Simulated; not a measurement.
CrB:

```
Cr B
1.0
     0.00000    2.07968    2.07968
     2.07968    0.00000    2.07968
     2.07968    2.07968    0.00000
Cr B
1 1
Direct
  0.50000 0.50000 0.50000
  0.00000 0.00000 0.00000
```

The cell was built by a generator and needn't be a form met in nature.

| Quantity | Value |
| --- | --- |
| Program | unnamed code |
| Task | relaxation of cell and atoms |
| Functional | PBE0 |
| Potentials or basis | built-in PAW |
| Cutoff | 420 eV (not typed: the program's choice for these potentials) |
| k mesh | 6 × 6 × 6 |
| Occupations | fermi-dirac, width 0.05 eV |
| Spin | collinear spin, ferromagnetic start |
| Starting moments | [3.0, 0.0] μB |

At the start: volume 8.99 Å³/atom.

Where does the relaxation end?

It ends after 5 steps and the volume is 8.76 Å³/atom (-2.6 %); space group Fm-3m (No. 225, to 0.05 Å); moment 0.69 μB per cell.

Step by step:
```
step  energy change (eV)  largest force (eV/Å)  volume (Å³)
   1              0.0000                0.0000        17.99
   2             -0.0094                0.0000        17.70
   3             -0.0112                0.0000        17.52
   4             -0.0112                0.0000        17.52
   5             -0.0105                0.0000        17.52
```

Final structure:
```xyz
2
Lattice="0.0000 2.0616 2.0616 2.0616 0.0000 2.0616 2.0616 2.0616 0.0000" Properties=species:S:1:pos:R:3 pbc="T T T"
Cr    2.0616    2.0616    2.0616
B     0.0000    0.0000    0.0000
```

Caveat: the k mesh is coarse (spacing up to 0.44 Å⁻¹), so the values aren't converged, least of all with exact exchange; the magnetic or orbital state may not be the lowest; the plane-wave basis is chosen anew once the cell has moved, so the energies of steps on either side of that aren't comparable; a cell with one magnetic atom can't hold antiferromagnetic order, which such compounds often take; the PAW data sets come from PBE, with cores solved anew for the run's functional, which leaves a small shift of forces and pressure.

Run time: the PBE0 cell relaxation behind this (2 atoms in its input) took 3.4 min of wall time on one NVIDIA H100 GPU, with 2 threads of AMD EPYC 7R13 (Zen 3). The host was shared, so the time is rough. The program was a development build.
